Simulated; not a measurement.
# C(111) with F on 75 % of the top atoms and H on the rest: bands and core levels

What would XPS and angle-resolved spectra of C(111) with F on 75 % of the top atoms and H on the rest look like?

Method: DFT, PBE, plane-wave PAW, scalar-relativistic; PAW set soft_1.

## (1) The structure

The cell holds 32 atoms: 3 F, 5 H and 24 C. Cell: a = 5.044 Å, b = 5.044 Å, c = 21.024 Å, α = 90.0°, β = 90.0°, γ = 60.0°. It derives from C. How the cell was made: terminated face; group: F; share of top atoms: 0.75; rest: H; oxygen in back bonds: 0; lower face: H. Regions: ad, 4 atoms (3 F and 1 H); L1, 4 atoms (4 C); L2, 4 atoms (4 C); L3, 4 atoms (4 C); mid, 4 atoms (4 C); rest, 12 atoms (8 C and 4 H). Vacuum lies along c.

## (2) Relaxation

The cut or typed positions aren't at rest, and spectra shift with geometry, so the relaxation comes first. 12 atoms are held to stand for the bulk. A dipole correction cancels the field between unlike faces.

Input file input.yaml:

```yaml
crystal:
  lattice:
    - [5.044499777, 0.0, 0.0]
    - [2.5222498885, 4.3686649563, 0.0]
    - [0.0, 0.0, 21.0236689229]
  atoms:
    - { symbol: F, position: [0.0, 0.0, 0.667041941] }
    - { symbol: F, position: [0.5, 0.0, 0.667041941] }
    - { symbol: F, position: [0.0, 0.5, 0.667041941] }
    - { symbol: H, position: [0.5, 0.5, 0.654674927] }
    - { symbol: C, position: [0.0, 0.0, 0.606158182] }
    - { symbol: C, position: [0.5, 0.0, 0.606158182] }
    - { symbol: C, position: [0.0, 0.5, 0.606158182] }
    - { symbol: C, position: [0.5, 0.5, 0.606158182] }
    - { symbol: C, position: [0.833333333, 0.333333333, 0.581669016] }
    - { symbol: C, position: [0.333333333, 0.333333333, 0.581669016] }
    - { symbol: C, position: [0.833333333, 0.833333333, 0.581669016] }
    - { symbol: C, position: [0.333333333, 0.833333333, 0.581669016] }
    - { symbol: C, position: [0.833333333, 0.333333333, 0.50820152] }
    - { symbol: C, position: [0.333333333, 0.333333333, 0.50820152] }
    - { symbol: C, position: [0.833333333, 0.833333333, 0.50820152] }
    - { symbol: C, position: [0.333333333, 0.833333333, 0.50820152] }
    - { symbol: C, position: [0.166666667, 0.166666667, 0.483712355] }
    - { symbol: C, position: [0.666666667, 0.166666667, 0.483712355] }
    - { symbol: C, position: [0.166666667, 0.666666667, 0.483712355] }
    - { symbol: C, position: [0.666666667, 0.666666667, 0.483712355] }
    - { symbol: C, position: [0.166666667, 0.166666667, 0.410244859] }
    - { symbol: C, position: [0.666666667, 0.166666667, 0.410244859] }
    - { symbol: C, position: [0.166666667, 0.666666667, 0.410244859] }
    - { symbol: C, position: [0.666666667, 0.666666667, 0.410244859] }
    - { symbol: C, position: [0.0, 0.0, 0.385755694] }
    - { symbol: C, position: [0.5, 0.0, 0.385755694] }
    - { symbol: C, position: [0.0, 0.5, 0.385755694] }
    - { symbol: C, position: [0.5, 0.5, 0.385755694] }
    - { symbol: H, position: [0.0, 0.0, 0.332958059] }
    - { symbol: H, position: [0.5, 0.0, 0.332958059] }
    - { symbol: H, position: [0.0, 0.5, 0.332958059] }
    - { symbol: H, position: [0.5, 0.5, 0.332958059] }
kpoints:
  mp_grid: { grid: [6, 6, 1] }
scf:
  occupations: { method: fermi_dirac, width: 0.02 }
  n_extra_bands: 23
hamiltonian:
  xc: pbe
  pseudopotentials: { kind: paw, paw: { folder: soft_1 } }
output:
  forces: true
  write_potential: true
  volumetric_format: []
efield:
  axis: 3
  dipole_correction: true
relax:
  f_tol: 0.03
  max_steps: 70
  constraints: [{ sites: [20, 21, 22, 23, 24, 25, 26, 27, 28, 29, 30, 31] }]
```

Started as:

```console
> dft run input.yaml --threads 4 --pin off --max-ram 11264MiB --backend cpu --events-out ev --progress --plain --runs-dir out
```

Numbers of over 12 decimals in the logs are rounded to 6 here.

Log:

```text
scf.n_extra_bands = 23 over 61 filled bands (N_el = 122.0): the run solves 84 bands
Engine: dft, x86_64-unknown-linux-gnu
Pseudopotentials: kind: paw
Pseudopotential: F, paw, valence charge 7, recommended cutoff 420 eV (normal), soft_1/F.paw
Pseudopotential: H, paw, valence charge 1, recommended cutoff 420 eV (normal), soft_1/H.paw
Pseudopotential: C, paw, valence charge 4, recommended cutoff 420 eV (normal), soft_1/C.paw
Functional definition: PBE
  parameter kappa = 0.804
  parameter beta = 0.066725
  exchange = pbe_x(kappa = kappa, mu = beta*pi^2/3)
  correlation = pbe_c(beta = beta)
Crystal: 32 atoms, lattice volume = 463.314 Å³
Basis set: ecut = 420 eV, 9137 PW (Γ), exchange–correlation on 72×72×288 points (8 copies of the dense FFT grid, shifted against one another)
Bands: 84, of which v1, the nominal top of the filled ones, is band 61 counted from 1 (60 counted from 0)
Symmetry: 6 space group operations
Space group: P3m1 (ITA 156), of the structure as read, at distance tolerance 7.7e-5 Å
k-points: 7 of 36 (time reversal used)
Non-local potential: F, projectors of the file, l = 0: 2, l = 1: 2, l = 2: 1
Non-local potential: H, projectors of the file, l = 0: 2, l = 1: 1
Non-local potential: C, projectors of the file, l = 0: 2, l = 1: 2, l = 2: 1
PAW form: soft (Blöchl's): semilocal exchange-correlation on the pseudo side does not see the compensation charge
PAW one-centre angular grid: F, 110 points (default); XC on 64 Gauss nodes
PAW one-centre angular grid: H, 110 points (default); XC on 64 Gauss nodes
PAW one-centre angular grid: C, 110 points (default); XC on 64 Gauss nodes
Initial density: superposition of atomic densities (neutral atoms: chi_scale 0, normalization atom)
Initial wavefunctions: pseudopotential atomic-orbital guess
Functional: x = pbe(κ = 0.804, μ = 0.219515), c = pbe(β = 0.066725)
SCF iter   1: F=—  HF=-8532.614709 eV  |F-HF|=—  |Δ(HF+E_count)|=         —  Δρ=9.02e-2  dr2=3.02e1  ethr=3.10e-3  p=0.000 e·Å  D=8.09e-7 V/Å  ΔV_dip=-0.00 eV  dr2_dipole=1.38e-1  V_vac-E_F(+/−)=6.81/6.81 eV  ⟨swp⟩=9.0  Hψ=3587  notcnv=0  defer=49
efield: sawtooth ramp at fractional position 0.9500 (placed from the atoms, in the widest stretch of the axis that holds none; the zero of the levels goes with the place), width 0.1000; the density the first Hamiltonian is built on has a dipole p = 0.000 e·Å; the dipole correction subtracts the counter field D = 8.09e-7 V/Å, which shifts the + side's vacuum level by -0.00 eV against the − side's; the planar-averaged density in the ramp window peaks in size at 3.5e-6 e/Å³
preconditioner: auto → Resta (q_TF=auto, 2.184 Å⁻¹)  ε∞=2.2  [insulator: Δε(μ)=5.635 eV  Ē_g=17.098 eV  σ=0.020 eV  W_gap=1.00  n_scr=80 (ndim 8)  ℏωp=19.1 eV  f_vac=0.552  D(μ)=0.00/eV (n_scr^D=0)  ε∞_Penn≈2.2  vacuum switching on, ρ_ref=2.1e-2 e/Å³]
SCF iter   2: F=—  HF=-8523.737583 eV  |F-HF|=—  |Δ(HF+E_count)|=    8.88e0  Δρ=4.24e-2  dr2=5.70e0  ethr=3.10e-3  p=-0.255 e·Å  D=-9.96e-2 V/Å  ΔV_dip=2.09 eV  dr2_dipole=4.64e-4  V_vac-E_F(+/−)=5.57/3.47 eV  ⟨swp⟩=5.3  Hψ=1237  notcnv=0  defer=128
SCF iter   3: F=—  HF=-8522.146953 eV  |F-HF|=—  |Δ(HF+E_count)|=    1.59e0  Δρ=8.47e-3  dr2=2.55e-1  ethr=3.10e-3  p=-0.272 e·Å  D=-1.06e-1 V/Å  ΔV_dip=2.23 eV  dr2_dipole=1.22e-2  V_vac-E_F(+/−)=4.56/2.32 eV  ⟨swp⟩=8.9  Hψ=1367  notcnv=0  defer=128
SCF iter   4: F=—  HF=-8522.114790 eV  |F-HF|=—  |Δ(HF+E_count)|=   3.22e-2  Δρ=3.00e-3  dr2=2.09e-2  ethr=2.09e-4  p=-0.343 e·Å  D=-1.34e-1 V/Å  ΔV_dip=2.81 eV  dr2_dipole=1.62e-3  V_vac-E_F(+/−)=4.86/2.05 eV  ⟨swp⟩=8.1  Hψ=1370  notcnv=0  defer=131
SCF iter   5: F=—  HF=-8522.118753 eV  |F-HF|=—  |Δ(HF+E_count)|=   3.96e-3  Δρ=9.19e-4  dr2=3.91e-3  ethr=1.72e-5  p=-0.317 e·Å  D=-1.24e-1 V/Å  ΔV_dip=2.61 eV  dr2_dipole=8.96e-4  V_vac-E_F(+/−)=4.76/2.15 eV  ⟨swp⟩=6.1  Hψ=1151  notcnv=0  defer=129
SCF iter   6: F=—  HF=-8522.119431 eV  |F-HF|=—  |Δ(HF+E_count)|=   6.78e-4  Δρ=2.65e-4  dr2=3.07e-4  ethr=3.20e-6  p=-0.333 e·Å  D=-1.30e-1 V/Å  ΔV_dip=2.73 eV  dr2_dipole=3.85e-5  V_vac-E_F(+/−)=4.86/2.13 eV  ⟨swp⟩=5.9  Hψ=1082  notcnv=0  defer=127
SCF iter   7: F=—  HF=-8522.119593 eV  |F-HF|=—  |Δ(HF+E_count)|=   1.62e-4  Δρ=9.00e-5  dr2=2.08e-5  ethr=2.51e-7  p=-0.330 e·Å  D=-1.29e-1 V/Å  ΔV_dip=2.71 eV  dr2_dipole=1.78e-9  V_vac-E_F(+/−)=4.85/2.14 eV  ⟨swp⟩=2.1  Hψ=995  notcnv=0  defer=126
SCF iter   8: F=-8522.119622 eV  HF=-8522.119622 eV  |F-HF|=3.57e-7  |Δ(HF+E_count)|=   2.87e-5  Δρ=2.75e-5  dr2=2.53e-6  ethr=1.71e-8  p=-0.331 e·Å  D=-1.29e-1 V/Å  ΔV_dip=2.71 eV  dr2_dipole=4.83e-8  V_vac-E_F(+/−)=4.85/2.13 eV  ⟨swp⟩=12.7  Hψ=5863  notcnv=0
SCF 1 converged in 8 iterations: F = -8522.119622 eV  dr2 = 2.53e-6
  greatest PAW one-centre occupation: 0.934 electrons in one spin orbital (limit 2), on the F atom at site 1 (counted from 0), in its partial waves of l = 0
relax step   1: F+E_penalty+E_count = -8522.11962202 eV  Δ(F+E_penalty+E_count) = +0.000e0 eV  max|allowed force component| = 4.880e0 eV/Å  Δτ_max = 0.0000 Å  (8 SCF iters, dr2 threshold 2.25e-5 eV, accepted)
Initial density: handed on by an earlier stage of this run
Initial wavefunctions: those handed on with the density
iter 1 solved again at ethr=1.44e-4 eV; its pass at ethr=3.10e-3 eV (dr2=1.76e-1 eV) is discarded
SCF iter   1: F=—  HF=-8522.797292 eV  |F-HF|=—  |Δ(HF+E_count)|=         —  Δρ=1.18e-2  dr2=1.76e-1  ethr=1.44e-4  p=-0.331 e·Å  D=-1.29e-1 V/Å  ΔV_dip=2.71 eV  dr2_dipole=9.55e-3  V_vac-E_F(+/−)=4.85/2.14 eV  ⟨swp⟩=3.3  Hψ=2461  notcnv=0  defer=128
efield: sawtooth ramp at fractional position 0.9500 (handed on by an earlier solve), width 0.1000; the density the first Hamiltonian is built on has a dipole p = -0.331 e·Å; the dipole correction subtracts the counter field D = -1.29e-1 V/Å, which shifts the + side's vacuum level by +2.71 eV against the − side's; the planar-averaged density in the ramp window peaks in size at 6.4e-6 e/Å³
preconditioner: auto → Resta (q_TF=auto, 2.184 Å⁻¹)  ε∞=2.4  [insulator: Δε(μ)=2.700 eV  Ē_g=16.286 eV  σ=0.020 eV  W_gap=1.00  n_scr=80 (ndim 8)  ℏωp=19.1 eV  f_vac=0.567  D(μ)=0.00/eV (n_scr^D=0)  ε∞_Penn≈2.4  vacuum switching on, ρ_ref=1.9e-2 e/Å³]
SCF iter   2: F=—  HF=-8522.754517 eV  |F-HF|=—  |Δ(HF+E_count)|=   4.28e-2  Δρ=5.06e-3  dr2=2.29e-2  ethr=1.44e-4  p=-0.380 e·Å  D=-1.48e-1 V/Å  ΔV_dip=3.12 eV  dr2_dipole=3.19e-4  V_vac-E_F(+/−)=5.23/2.11 eV  ⟨swp⟩=6.4  Hψ=1006  notcnv=0  defer=125
[...]
SCF iter   2: F=—  HF=-8522.909610 eV  |F-HF|=—  |Δ(HF+E_count)|=   6.76e-5  Δρ=2.62e-4  dr2=5.88e-5  ethr=3.42e-7  p=-0.450 e·Å  D=-1.76e-1 V/Å  ΔV_dip=3.70 eV  dr2_dipole=4.58e-9  V_vac-E_F(+/−)=5.84/2.15 eV  ⟨swp⟩=2.0  Hψ=1118  notcnv=0  defer=122
SCF iter   3: F=—  HF=-8522.909683 eV  |F-HF|=—  |Δ(HF+E_count)|=   7.31e-5  Δρ=7.82e-5  dr2=8.13e-6  ethr=4.82e-8  p=-0.450 e·Å  D=-1.76e-1 V/Å  ΔV_dip=3.70 eV  dr2_dipole=2.74e-7  V_vac-E_F(+/−)=5.84/2.15 eV  ⟨swp⟩=2.0  Hψ=907  notcnv=0  defer=122
SCF iter   4: F=—  HF=-8522.909684 eV  |F-HF|=—  |Δ(HF+E_count)|=   1.55e-6  Δρ=2.17e-5  dr2=1.02e-6  ethr=6.66e-9  p=-0.450 e·Å  D=-1.76e-1 V/Å  ΔV_dip=3.69 eV  dr2_dipole=8.37e-8  V_vac-E_F(+/−)=5.84/2.15 eV  ⟨swp⟩=2.0  Hψ=893  notcnv=0  defer=122
SCF iter   5: F=-8522.909684 eV  HF=-8522.909684 eV  |F-HF|=6.83e-8  |Δ(HF+E_count)|=   1.21e-8  Δρ=5.27e-6  dr2=9.73e-8  ethr=8.20e-11  p=-0.450 e·Å  D=-1.76e-1 V/Å  ΔV_dip=3.69 eV  dr2_dipole=1.12e-8  V_vac-E_F(+/−)=5.84/2.15 eV  ⟨swp⟩=9.9  Hψ=4935  notcnv=0
SCF 5 converged in 5 iterations: F = -8522.909684 eV  dr2 = 9.73e-8
relax step   5: F+E_penalty+E_count = -8522.90968418 eV  Δ(F+E_penalty+E_count) = -2.116e-4 eV  max|allowed force component| = 1.166e-2 eV/Å  Δτ_max = 0.0024 Å  (5 SCF iters, accepted)
NSCF: frozen V_eff on 7 k-points
the search or the solves at the SCF's close seem to have found levels that the self-consistency loop had missed (the run counts 2). By its estimate they hold under 1e-12 electrons; where the run keeps them, the occupations were computed again with them
WARN: The output density's exchange-correlation potential varies sharply where the density is thin. Do not read a vacuum level from v_tot or v_xc, or from such a field of the output density. On a cell that repeats whose density bears no net charge and no dipole along the vacuum's axis use v_es (v_loc + v_h of the components); under efield.dipole_correction with no amplitude use v_es + v_field, which holds any externa [...]
SCF converged after 5 iterations
Free energy (F): -8522.909684 eV
Harris-Foulkes:  -8522.909684 eV  (|F-HF|=6.83e-8)
Internal energy: -8522.909684 eV  (E = F + TS)
E sigma→0 (E₀):  -8522.909684 eV
Fermi energy:    2.156985 eV
Dipole field:    D = -0.175624 V/Å  (p = -0.449675 e·Å, saw-weighted, corrected)
Work function:   Φ+ = 5.8414 eV   Φ− = 2.1493 eV
Levels:          The Fermi level and band energies are counted from a zero that moves with the ramp; work functions are not
--- Per-component energies (eV) ---
  E_band       = -976.933092
  E_kinetic    = 2810.039148
  E_local      = -89381.696183  (includes V_loc(G=0)·N_el)
  E_nonlocal   = 815.212026
  E_hartree    = 43468.917821
  E_xc         = -1416.547357
  E_vxc        = -1762.323557  (∫ρ·V_xc dr)
  E_paw        = -3016.299513  (= ΣΔE_a)
  E_vpaw       = -406.084562  (= ΣTr[D̂ρ^β])
  E_aug_tail   = -0.002725  (compensation charges beyond the density's cutoff)
  E_efield     = 0.039487  (sawtooth field / dipole correction)
  E_vefield    = 10.088270  (∫n·V_field dr)
  E_ewald      = 38197.427613
  E_smearing   = -0.000000  (= −TS)
  E_closure    = -0.000000  (closes the sum)
  Σ components = -8522.909684   (vs F -8522.909684, Δ=0.00e0)
--- Forces (eV/Å), atoms counted from 1 ---
  atom   1  F     -0.00018577    -0.00010726     0.00009964
  atom   2  F      0.00018577    -0.00010726     0.00009964
  atom   3  F     -0.00000000     0.00021451     0.00009964
  atom   4  H      0.00000000     0.00000000    -0.00354474
  atom   5  C     -0.00546342    -0.00315431    -0.00794274
  atom   6  C      0.00546342    -0.00315431    -0.00794274
  atom   7  C     -0.00000000     0.00630862    -0.00794274
  atom   8  C      0.00000000    -0.00000000     0.00562620
  atom   9  C     -0.00006557     0.00003786     0.00025750
  atom  10  C      0.00006557     0.00003786     0.00025750
  atom  11  C      0.00000000     0.00000000     0.00308574
  atom  12  C     -0.00000000    -0.00007572     0.00025750
  atom  13  C     -0.00013067     0.00007544    -0.00372632
  atom  14  C      0.00013067     0.00007544    -0.00372632
  atom  15  C     -0.00000000    -0.00000000    -0.00224154
  atom  16  C     -0.00000000    -0.00015088    -0.00372632
  atom  17  C      0.00000000     0.00000000     0.00678527
  atom  18  C     -0.00000000    -0.00248306     0.01165643
  atom  19  C     -0.00215039     0.00124153     0.01165643
  atom  20  C      0.00215039     0.00124153     0.01165643
  atom  21  C     -0.00000000    -0.00000000    -0.90051684
  atom  22  C     -0.00000000     0.00256246    -0.88198053
  atom  23  C      0.00221915    -0.00128123    -0.88198053
  atom  24  C     -0.00221915    -0.00128123    -0.88198053
  atom  25  C      0.00133099     0.00076845     0.76888183
  atom  26  C     -0.00133099     0.00076845     0.76888183
  atom  27  C      0.00000000    -0.00153690     0.76888183
  atom  28  C      0.00000000     0.00000000     0.77034669
  atom  29  H     -0.00077628    -0.00044818     0.11447637
  atom  30  H      0.00077628    -0.00044818     0.11447637
  atom  31  H      0.00000000     0.00089637     0.11447637
  atom  32  H      0.00000000    -0.00000000     0.11449110
  max |Σ_I F_I| component: 8.02e-4 eV/Å
--- Band table (eV; the first three rows and the last of 7) ---
  k-point 0: bands = [... 57 lower, -0.1302, -0.1302, 0.7935, 0.7935, 3.5067, 5.2719, 6.0008, 6.1122, ... 19 higher]
  k-point 1: bands = [... 57 lower, -0.7462, -0.3923, 0.1382, 0.5558, 3.6758, 5.4783, 5.8920, 6.2920, ... 19 higher]
  k-point 2: bands = [... 57 lower, -1.2946, -0.9465, -0.9077, -0.0136, 4.1641, 5.6272, 6.0414, 6.2483, ... 19 higher]
  k-point 6: bands = [... 57 lower, -1.7818, -1.3597, -1.1739, -0.7874, 5.4510, 5.4533, 5.4534, 6.9897, ... 19 higher]
--- Relaxed structure (5 steps of the walk, 5 accepted, 0 SCFs on fresh bases) ---
  F+E_penalty+E_count = -8522.90968418 eV   max|allowed force component| = 1.166e-2 eV/Å
  atoms:
    - { symbol: F, position: [-0.000112487, -0.000112487, 0.671594] }
    - { symbol: F, position: [0.500225, -0.000112487, 0.671594] }
    - { symbol: F, position: [-0.000112487, 0.500225, 0.671594] }
    - { symbol: H, position: [0.5, 0.5, 0.658433] }
    - { symbol: C, position: [0.000294356, 0.000294356, 0.605723] }
    - { symbol: C, position: [0.499411, 0.000294356, 0.605723] }
    - { symbol: C, position: [0.000294356, 0.499411, 0.605723] }
    - { symbol: C, position: [0.5, 0.5, 0.606282] }
    - { symbol: C, position: [0.832060, 0.333970, 0.582173] }
    - { symbol: C, position: [0.333970, 0.333970, 0.582173] }
    - { symbol: C, position: [0.833333, 0.833333, 0.582085] }
    - { symbol: C, position: [0.333970, 0.832060, 0.582173] }
    - { symbol: C, position: [0.833698, 0.333151, 0.508311] }
    - { symbol: C, position: [0.333151, 0.333151, 0.508311] }
    - { symbol: C, position: [0.833333, 0.833333, 0.508205] }
    - { symbol: C, position: [0.333151, 0.833698, 0.508311] }
    - { symbol: C, position: [0.166667, 0.166667, 0.483721] }
    - { symbol: C, position: [0.666596, 0.166807, 0.483790] }
    - { symbol: C, position: [0.166807, 0.666596, 0.483790] }
    - { symbol: C, position: [0.666596, 0.666596, 0.483790] }
    - { symbol: C, position: [0.166667, 0.166667, 0.410245] }
    - { symbol: C, position: [0.666667, 0.166667, 0.410245] }
    - { symbol: C, position: [0.166667, 0.666667, 0.410245] }
    - { symbol: C, position: [0.666667, 0.666667, 0.410245] }
    - { symbol: C, position: [0.0, 0.0, 0.385756] }
    - { symbol: C, position: [0.5, 0.0, 0.385756] }
    - { symbol: C, position: [0.0, 0.5, 0.385756] }
    - { symbol: C, position: [0.5, 0.5, 0.385756] }
    - { symbol: H, position: [0.0, 0.0, 0.332958] }
    - { symbol: H, position: [0.5, 0.0, 0.332958] }
    - { symbol: H, position: [0.0, 0.5, 0.332958] }
    - { symbol: H, position: [0.5, 0.5, 0.332958] }
```

The job ended after 2.3 min (4 threads of Intel Xeon at 2.50GHz (Skylake/Cascade Lake), shared host; peak memory 1.1 GiB; 3.5 min of CPU time).

Step by step:

```csv
step,energy less that of the first step (eV),largest force component (eV/Å)
1,0.0000,4.8802
2,-0.6345,2.1574
3,-0.7802,0.5057
4,-0.7899,0.0590
5,-0.7901,0.0117
```

Forces are held to the 6 operations that the run works with; a distortion that breaks them can't arise in this run.

The atoms that moved most (Å):

```csv
atom,dx,dy,dz,length
F3,0.000,0.001,0.096,0.096
F1,-0.001,0.000,0.096,0.096
F2,0.001,0.000,0.096,0.096
H4,0.000,0.000,0.079,0.079
C10,0.005,0.003,0.011,0.012
C9,-0.005,0.003,0.011,0.012
C12,0.000,-0.006,0.011,0.012
C6,-0.002,0.001,-0.009,0.009
```

Numbers from this step:

```yaml
free_energy: -8522.9097 eV
fermi_energy: 2.157 eV
symmetry_operations: 6
gap_on_the_k_mesh: 2.713 eV
ionisation_potential_upper_face: 7.206 eV
upper_vacuum_level_less_the_lowest_empty_level_kohn_sham_affinity: 4.493 eV
ionisation_potential_lower_face: 3.512 eV
```

The relaxation ends 25 meV an atom lower, with a largest force component of 0.012 eV/Å on the free atoms.

[end of part 1 of 4]

[Logs are printed without paths, hosts, clocks, repeated set-up lines and the standing remarks that a program may print on its own settings, such as how far it seeks lower states.]

[Hosts, paths, dates, database ids (printed as entryN), source tags and the programs' standing remarks are cut or masked in the printed files.]

[Maps of the electrostatic potential energy from the program leave out the sawtooth potential of an applied field or a dipole correction, so their vacuum need not be flat; work functions include it.]
